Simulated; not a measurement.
## HgBiI: reading a single point

```
Hg I Bi
1.0
     4.31897    0.00000    0.00000
    -2.15949    3.74034    0.00000
     0.00000    0.00000    6.79249
Hg I Bi
1 1 1
Cartesian
  2.1597 1.2467 2.8712
  -0.0002 2.4937 4.9001
  0.0000 0.0000 0.0000
```

Method: PBEsol, no spin polarisation; PAW, plane waves to 420 eV, 9×9×5 Γ-centred mesh, fermi-dirac occupations (width 0.1 eV), atoms fixed.

Stress: The pressure is -0.9 GPa (compression positive), so with the atoms held at these fractions the cell would first shrink; the forces are large, so a full relaxation may end otherwise. The principal stresses -1.6, -1.6, 0.4 GPa differ, so its shape would change too.
Formation energy: 0.38 eV an atom against the elements' usual phases (free molecules for gases, crystals otherwise, with no correction for O₂ or N₂), so at this geometry it isn't bound against them. Relaxing would lower it.
Contacts: I–Bi at 3.13 Å: least valence density 0.25 e/Å³ and ELF 0.35 there. Hg–I at 3.21 Å: least valence density 0.18 e/Å³ and ELF 0.23 there. Both are smooth PAW fields, read partly inside the augmentation spheres.
Forces: The largest is on Bi3: 1.40 eV/Å, components (0.00, 0.00, 1.40). It makes 127° with the line to a nearest neighbour, I2 at 3.13 Å.
Electronic structure: It is a metal, with about 2.4 states/eV a cell as the mean within 0.25 eV of the Fermi level, mostly Bi p (65 %) and I p (17 %).
Charges: Bader charges in e: Hg -0.13, Bi +0.38, I -0.25. In the mean Bi gives up most and I takes most.

Origin: a known structure type with other elements, at an estimated volume, so it need not be a known compound.

The run behind this (3 atoms in its input) took 31 s of wall time on one thread (processor not recorded). The program was a development build.
